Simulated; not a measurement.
## What a trial cell of B₂Ru relaxes into

The calculation used DFT PBE, scalar-relativistic, plane waves, PAW. Cutoff 420 eV, Γ-centred k mesh, Gaussian smearing, no spin polarisation in the final step.

The start puts B₂Ru on the rutile structure type (P4_2/mnm, No. 136), with Ru in place of Ti, B in place of O, at a guessed volume.

```
CELL_PARAMETERS angstrom
4.41836 0.00000 0.00000
0.00000 4.41836 0.00000
0.00000 0.00000 2.84587
ATOMIC_POSITIONS crystal
B 0.30600 0.30600 0.00000
B 0.19400 0.80600 0.50000
B 0.69400 0.69400 0.00000
B 0.80600 0.19400 0.50000
Ru 0.00000 0.00000 0.00000
Ru 0.50000 0.50000 0.50000
```

Cell and atoms relax at zero pressure; the relaxation can't lower the symmetry of the start. After a coarse first stage the cell is made exact in the group found at 0.06 Å.

Formation energies are uncorrected and refer to the elements' standard structures at the same level.

Problem. Which crystal results?

Solution. It keeps P4_2/mnm (No. 136). The result has the rutile structure. Conventional cell: a = 5.188 Å, c = 2.795 Å. B is coordinated by 3 Ru at 2.08–2.12 Å; Ru has 6 B at 2.08–2.12 Å.

```xyz
6
Lattice="5.1882 0.0000 0.0000 0.0000 5.1882 0.0000 0.0000 0.0000 2.7951" Properties=species:S:1:pos:R:3 pbc="T T T"
B     1.4680    1.4680    0.0000
B     1.1261    4.0621    1.3975
B     3.7202    3.7202    0.0000
B     4.0621    1.1261    1.3975
Ru    0.0000    0.0000    0.0000
Ru    2.5941    2.5941    1.3975
```

Problem. What are its volume, energy, density and gap?

Solution. The volume per atom is 12.54 Å³ and the density is 5.42 g/cm³. The energy over the elements is 0.95 eV/atom. The gap on the 8×8×14 mesh is 0 eV (a metal).

The final run used a 8×8×14 mesh on its 6-atom cell and 0.10 eV smearing. The k mesh leaves about 4 meV/atom of noise in metals. A structure relaxed within its symmetry needn't be a true minimum.

Cost: 3 runs of about 2.2 core-minutes in all, on Arm Neoverse V2 (shared hosts).